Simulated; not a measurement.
**Structure optimisation: chromium, hcp**

These are results of an electronic-structure code, DFT, LDA (PW92), plane waves (420 eV) with PAW, scalar-relativistic, not measurements. The PAW files were generated under PBE, with cores re-solved for the functional.

k-point mesh 14×14×8, Fermi-Dirac smearing 0.1 eV, no spin polarisation. Cell and atoms relax.

Starting structure:

```
CELL_PARAMETERS angstrom
2.56926 0.00000 0.00000
-1.28463 2.22504 0.00000
0.00000 0.00000 4.19560
ATOMIC_POSITIONS crystal
Cr 0.33333 0.66667 0.25000
Cr 0.66667 0.33333 0.75000
```

Question: What cell does the relaxation end in?

Answer: P6_3/mmc with a = 2.436 Å, c = 4.345 Å (c/a = 1.784); 11.17 Å³ per atom against 11.99 at the start (-6.9 %).

Question: How much energy does the relaxation gain?

Answer: 83.8 meV per atom.

Spin polarisation is off here; a magnetic state may lie lower.

The run behind this (2 atoms in its input) took 13 s (wall time) on 2 threads (processor not recorded). The program was a development build.
